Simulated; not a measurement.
All numbers below come from an electronic-structure code, DFT PBE, scalar-relativistic, plane waves, PAW. All cells share a 420 eV cutoff and Γ-centred k meshes spaced about 0.3 Å⁻¹ or finer (0.25 for metals, 2π included). No spin polarisation in the final relaxations.

All energies are static (0 K, no zero-point motion). All come from trial cells, and lower structures may exist.

**Question.** Which of these relaxed structures of K3Li3P2 is the lowest in energy?
A.

Space group R32:H (No. 155). a = 7.788 Å, b = 7.788 Å, c = 14.847 Å, α = 90.00°, β = 90.00°, γ = 120.00°
```json
{"atom": "K", "site": "9d", "symmetry": ".2", "x": "0.9893", "y": "0.3333", "z": "0.3333"}
{"atom": "Li", "site": "9e", "symmetry": ".2", "x": "0.9141", "y": "0.6667", "z": "0.1667"}
{"atom": "P", "site": "6c", "symmetry": "3.", "x": "0.3333", "y": "0.6667", "z": "0.8562"}
```

B.

Space group R-3m:H (No. 166). a = 5.896 Å, b = 5.896 Å, c = 21.536 Å, α = 90.00°, β = 90.00°, γ = 120.00°
```
atom  site  symmetry       x       y       z
   K    3b       -3m  0.6667  0.3333  0.8333
   K    6c        3m  0.3333  0.6667  0.7696
  Li    9e      .2/m  0.5000  0.0000  0.0000
   P    6c        3m  0.0000  0.0000  0.7449
```

C.

Space group Fmm2 (No. 42). a = 10.698 Å, b = 12.496 Å, c = 9.174 Å, α = 90.00°, β = 90.00°, γ = 90.00°
```csv
atom,site,symmetry,x,y,z
K,8b,..2,0.7500,0.2500,0.5524
K,4a,mm2,0.0000,0.0000,0.2607
Li,8d,.m.,0.7078,0.0000,0.3665
Li,4a,mm2,0.0000,0.0000,0.6281
P,8d,.m.,0.7782,0.0000,0.6102
```

D.

Space group R3m:H (No. 160). a = 4.379 Å, b = 4.379 Å, c = 44.216 Å, α = 90.00°, β = 90.00°, γ = 120.00°
```json
{"atom": "K", "site": "3a", "symmetry": "3m", "x": "0.0000", "y": "0.0000", "z": "0.2148"}
{"atom": "K", "site": "3a", "symmetry": "3m", "x": "0.6667", "y": "0.3333", "z": "0.0862"}
{"atom": "K", "site": "3a", "symmetry": "3m", "x": "0.3333", "y": "0.6667", "z": "0.3233"}
{"atom": "Li", "site": "3a", "symmetry": "3m", "x": "0.0000", "y": "0.0000", "z": "0.1466"}
{"atom": "Li", "site": "3a", "symmetry": "3m", "x": "0.6667", "y": "0.3333", "z": "0.1620"}
{"atom": "Li", "site": "3a", "symmetry": "3m", "x": "0.3333", "y": "0.6667", "z": "0.0376"}
{"atom": "P", "site": "3a", "symmetry": "3m", "x": "0.0000", "y": "0.0000", "z": "0.0364"}
{"atom": "P", "site": "3a", "symmetry": "3m", "x": "0.3333", "y": "0.6667", "z": "0.1598"}
```

**Answer.** B. It has space group R-3m (No. 166); the next, D, with space group R3m (No. 160), lies 42 meV/atom higher. Counting K or Li atoms around P (for each partner element, those within 1.25 times its shortest distance or 1.15 times the sum of covalent radii, where it is the nearest in units of that sum or under 1.3; a plus sign parts groups by distance over the sum of covalent radii; a slash parts the counts of unlike sites), the lowest has P 7+3 and the next has P 9/9+3.

For metals, differences of a few meV/atom aren't resolved. With atoms moved at random, R-3m and R32 came back. Without a clear test, and held by symmetry: R3m and Fmm2.

Some candidate types were left out of the draw beforehand, so a known form may be missing.

Cost: 8 of the runs behind this (inputs of 8 atoms; 1 unconverged or failed) lasted 18 s to 6.3 min of wall time each (median 67 s), on one thread of Arm Neoverse V2. Launch command: `dft run input.yaml --threads 1 --pin off --max-ram 2560MiB --backend cpu --events-out ev --progress --plain --runs-dir out`. The hosts were shared, and the program was a development build.
